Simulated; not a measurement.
Input

```yaml
crystal:
  lattice:
    - [2.4935221926, 0.0, 0.0]
    - [-1.2467610963, 2.1594535637, 0.0]
    - [0.0, 0.0, 4.0277844638]
  atoms:
    - { symbol: Co, position: [0.3333333333, 0.6666666667, 0.25], spin: 1.69 }
    - { symbol: Co, position: [0.6666666667, 0.3333333333, 0.75], spin: 1.69 }
hamiltonian:
  xc: pbe
  pseudopotentials:
    kind: paw
    paw:
      Co: "pseudopotentials/Co.paw"
basis:
  ecutwfc: 420
  fft_grid_basis: typed
kpoints:
  mp_grid: { grid: [5, 5, 3], shift: [0, 0, 0] }
magnetization:
  spin_polarized: true
scf:
  occupations: { method: fermi_dirac, width: 0.05 }
  lower_state_search: "off"
output:
  stress: true
```

Terminal output

```
Engine: dft, x86_64-unknown-linux-gnu
Pseudopotentials: kind: paw
Pseudopotential: Co, paw, valence charge 17, recommended cutoff 420 eV (normal) 
Functional definition: PBE
  parameter kappa = 0.804
  parameter beta = 0.06672455060314922
  exchange = pbe_x(kappa = kappa, mu = beta*pi^2/3)
  correlation = pbe_c(beta = beta)
Crystal: 2 atoms, lattice volume = 21.688 Å³
Basis set: ecut = 420 eV, 403 PW (Γ)
Bands: 23, of which v1, the nominal top of the filled ones, is band 17 counted from 1 (16 counted from 0)
Symmetry: 24 space group operations
Space group: P63/mmc (ITA 194), of the structure as read, at distance tolerance 2.8e-5 Å
Magnetic group: BNS 194.263 (UNI 1493), of the structure as read, at distance tolerance 2.8e-5 Å
k-points: 10 of 75
Non-local potential: Co, projectors of the file, l = 0: 3, l = 1: 2, l = 2: 3, l = 3: 1
PAW form: soft (Blöchl's): semilocal exchange-correlation on the pseudo side does not see the compensation charge
PAW one-centre angular grid: Co, 590 points (default); XC on 64 Gauss nodes
Initial density: superposition of atomic densities (chi_scale 0.1, normalization cell)
Starting moments: Σ|m| = 3.38 μB on 2 of 2 sites
Initial wavefunctions: pseudopotential atomic-orbital guess
Functional: x = pbe(κ = 0.804, μ = 0.2195149727645171), c = pbe(β = 0.06672455060314922)
iter 1 solved again at ethr=7.86e-4 eV; its pass at ethr=3.10e-3 eV (dr2=2.67e-1 eV) is discarded
SCF iter   1: F=—  HF=-10252.156342 eV  |F-HF|=—  |Δ(HF+E_count)|=         —  Δρ=6.36e-2 (↑1.90e-2 ↓6.36e-2)  dr2=2.67e-1  dr2_m=3.21e-1  M=3.314 μB ∫|m|=3.337 μB  β_m=1.00  ethr=7.86e-4  ⟨swp⟩=1.0  Hψ=2362  notcnv=0
SCF iter   2: F=—  HF=-10252.106163 eV  |F-HF|=—  |Δ(HF+E_count)|=   5.02e-2  Δρ=2.04e-2 (↑4.10e-3 ↓2.04e-2)  dr2=5.75e-2  dr2_m=2.07e-2  M=3.312 μB ∫|m|=3.442 μB  β_m=1.00  ethr=7.86e-4  ⟨swp⟩=2.0  Hψ=695  notcnv=0
SCF iter   3: F=—  HF=-10252.135664 eV  |F-HF|=—  |Δ(HF+E_count)|=   2.95e-2  Δρ=6.48e-3 (↑6.48e-3 ↓5.64e-3)  dr2=2.92e-3  dr2_m=5.95e-3  M=3.357 μB ∫|m|=3.509 μB  β_m=1.00  ethr=1.69e-4  ⟨swp⟩=2.3  Hψ=727  notcnv=0  defer=1
SCF iter   4: F=—  HF=-10252.180535 eV  |F-HF|=—  |Δ(HF+E_count)|=   4.49e-2  Δρ=4.12e-3 (↑2.52e-3 ↓4.12e-3)  dr2=3.71e-4  dr2_m=2.17e-3  M=3.393 μB ∫|m|=3.554 μB  β_m=1.00  ethr=8.60e-6  ⟨swp⟩=2.0  Hψ=918  notcnv=0  defer=2
SCF iter   5: F=—  HF=-10252.212400 eV  |F-HF|=—  |Δ(HF+E_count)|=   3.19e-2  Δρ=4.53e-3 (↑4.53e-3 ↓1.77e-3)  dr2=9.73e-4  dr2_m=1.89e-3  M=3.431 μB ∫|m|=3.592 μB  β_m=1.00  ethr=1.09e-6  ⟨swp⟩=2.0  Hψ=830  notcnv=0  defer=2
SCF iter   6: F=—  HF=-10252.231398 eV  |F-HF|=—  |Δ(HF+E_count)|=   1.90e-2  Δρ=3.14e-3 (↑3.14e-3 ↓1.59e-3)  dr2=3.15e-4  dr2_m=1.09e-3  M=3.458 μB ∫|m|=3.621 μB  β_m=1.00  ethr=1.09e-6  ⟨swp⟩=2.2  Hψ=774  notcnv=0  defer=2
SCF iter   7: F=—  HF=-10252.243129 eV  |F-HF|=—  |Δ(HF+E_count)|=   1.17e-2  Δρ=2.20e-3 (↑2.20e-3 ↓1.41e-3)  dr2=9.02e-5  dr2_m=6.41e-4  M=3.477 μB ∫|m|=3.643 μB  β_m=0.30  ethr=9.26e-7  ⟨swp⟩=2.0  Hψ=764  notcnv=0  defer=2
Mixer restart at iter 7: flushing history
spin-set hold released at iteration 7 (site moments contracting): the magnetisation degrees of freedom join the quasi-Newton model from the next iteration; the mixer history was flushed
SCF iter   8: F=—  HF=-10252.251727 eV  |F-HF|=—  |Δ(HF+E_count)|=   8.60e-3  Δρ=2.59e-3 (↑2.59e-3 ↓2.35e-3)  dr2=9.54e-6  dr2_m=1.21e-3  M=3.491 μB ∫|m|=3.659 μB  β_m=0.58  ethr=2.65e-7  ⟨swp⟩=2.0  Hψ=793  notcnv=0  defer=2
SCF iter   9: F=—  HF=-10252.261741 eV  |F-HF|=—  |Δ(HF+E_count)|=   1.00e-2  Δρ=3.45e-3 (↑3.45e-3 ↓1.04e-3)  dr2=7.32e-4  dr2_m=9.64e-4  M=3.534 μB ∫|m|=3.710 μB  β_m=0.77  ethr=2.80e-8  ⟨swp⟩=3.0  Hψ=1147  notcnv=0  defer=2
SCF iter  10: F=—  HF=-10252.262929 eV  |F-HF|=—  |Δ(HF+E_count)|=   1.19e-3  Δρ=3.97e-3 (↑3.06e-3 ↓3.97e-3)  dr2=5.67e-3  dr2_m=4.62e-5  M=3.536 μB ∫|m|=3.722 μB  β_m=0.56  ethr=2.80e-8  ⟨swp⟩=3.1  Hψ=1275  notcnv=0  defer=2  recentre
SCF iter  11: F=—  HF=-10252.261730 eV  |F-HF|=—  |Δ(HF+E_count)|=   1.20e-3  Δρ=1.50e-4 (↑1.42e-4 ↓1.50e-4)  dr2=6.77e-8  dr2_m=4.17e-6  M=3.543 μB ∫|m|=3.724 μB  β_m=0.78  ethr=2.80e-8  ⟨swp⟩=3.2  Hψ=1269  notcnv=0  defer=2
iter 12 did not close the SCF: its close was put off for a magnetic moment that had not settled (scf_convergence_deferred on its scf_iter line)
SCF iter  12: F=-10252.261732 eV  HF=-10252.261731 eV  |F-HF|=5.95e-8  |Δ(HF+E_count)|=   1.12e-6  Δρ=2.44e-5 (↑2.16e-5 ↓2.44e-5)  dr2=3.03e-8  dr2_m=9.17e-8  M=3.543 μB ∫|m|=3.725 μB  β_m=0.89  ethr=1.99e-10  ⟨swp⟩=4.2  Hψ=1523  notcnv=0
SCF iter  13: F=-10252.261732 eV  HF=-10252.261732 eV  |F-HF|=1.45e-9  |Δ(HF+E_count)|=   8.98e-8  Δρ=5.39e-6 (↑3.23e-6 ↓5.39e-6)  dr2=3.94e-9  dr2_m=1.38e-9  M=3.543 μB ∫|m|=3.725 μB  ethr=8.91e-11  ⟨swp⟩=2.0  Hψ=1460  notcnv=0
SCF 1 converged in 13 iterations: F = -10252.261732 eV  dr2 = 3.94e-9
SCF converged after 13 iterations
Magnetization: 3.5429 μB (18.7715 up, 15.2285 down)
Absolute magnetization: 3.7249 μB (∫|ρ↑−ρ↓|, with the PAW one-centre terms)
Spin contamination: 0.0422 ħ² per cell (⟨S²⟩ above its minimum at these occupations)
Per-site moments (μB) at R_I (Å): [(1.8127046492382686, 1.0211614668263853), (1.8127046492382688, 1.0211614668263853)]
Free energy (F): -10252.261732 eV
Harris-Foulkes:  -10252.261732 eV  (|F-HF|=1.45e-9)
Internal energy: -10252.248635 eV  (E = F + TS)
E sigma→0 (E₀):  -10252.255183 eV
Entropy (-TS):   -0.013096 eV (-6.548 meV/atom)
Fermi energy:    18.653914 eV
--- Per-component energies (eV) ---
  E_band       = -488.247778
  E_kinetic    = 907.033942
  E_local      = -5662.042402  (includes V_loc(G=0)·N_el)
  E_nonlocal   = 908.052611
  E_hartree    = 2372.862559
  E_xc         = -318.072140
  E_vxc        = -410.458367  (∫ρ·V_xc dr)
  E_paw        = -3030.102373  (= ΣΔE_a)
  E_vpaw       = -976.563366  (= ΣTr[D̂ρ^β])
  E_aug_tail   = 0.000160  (compensation charges beyond the density's cutoff)
  E_ewald      = -5429.980993
  E_smearing   = -0.013096  (= −TS)
  E_closure    = 0.000000  (closes the sum)
  Σ components = -10252.261732   (vs F -10252.261732, Δ=0.00e0)
--- Stress (GPa, compression-positive) ---
        4.107263       0.000000       0.000000
        0.000000       4.107263       0.000000
        0.000000       0.000000      -0.300299
  P = ⅓ Tr σ = 2.6381 GPa (26.381 kbar)
```

Launched by

```sh
dft run input.yaml --threads 1 --pin off --max-ram 3584MiB --backend cpu --events-out ev --progress --plain --runs-dir out
```

On 1 thread of Intel(R) Xeon(R) Platinum 8259CL CPU @ 2.50GHz (Skylake/Cascade Lake) (shared host) this took about 1.5 s of wall time and 1.5 s of CPU time.
